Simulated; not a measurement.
## Structures of Na2P: which is lowest?

Plane-wave DFT with scalar-relativistic PAW potentials, cutoff 420 eV, Γ-centred meshes chosen by cell and gap, Gaussian smearing with energies taken to zero width. Every cell was relaxed (cell and atoms) in a run of its own, within the symmetry of its start. Functional: PBE.

Relaxed structures (starts from databases or built by putting these elements on another compound's sites):
A. I4/mcm, 6 atoms in the computed cell, a = 6.896 Å, c = 6.195 Å; sites (symmetry × multiplicity) Na m.2m × 8, P 422 × 4; start: built
B. Fd-3m, 6 atoms in the computed cell, a = 12.534 Å; sites (symmetry × multiplicity) Na .-3m × 16, P -43m × 8; start: built

Task: Rank them by energy. Could pressure change the order?

Result:
| structure | group | E − E(lowest) (meV/atom) | V (Å³/atom) | gap on mesh (eV) |
| --- | --- | --- | --- | --- |
| A | I4/mcm | 0.0 | 24.55 | 0.00 |
| B | Fd-3m | 511 | 82.05 | 0.00 |

A is lowest, 511 meV/atom under B. The lowest is also the densest of these, so pressure wouldn't bring one of the others in at first order. Other structures may lie lower than all of these, and vibrations aren't counted.

Of two timed runs behind this (PBE cell relaxation; inputs of 6 atoms), the shorter needed 46 s of wall time and the longer 47 s, on one thread of Arm Neoverse V2. Launch command: `dft run input.yaml --threads 1 --pin off --max-ram 2560MiB --backend cpu --events-out ev --progress --plain --runs-dir out`. The hosts were shared, and the program was a development build.
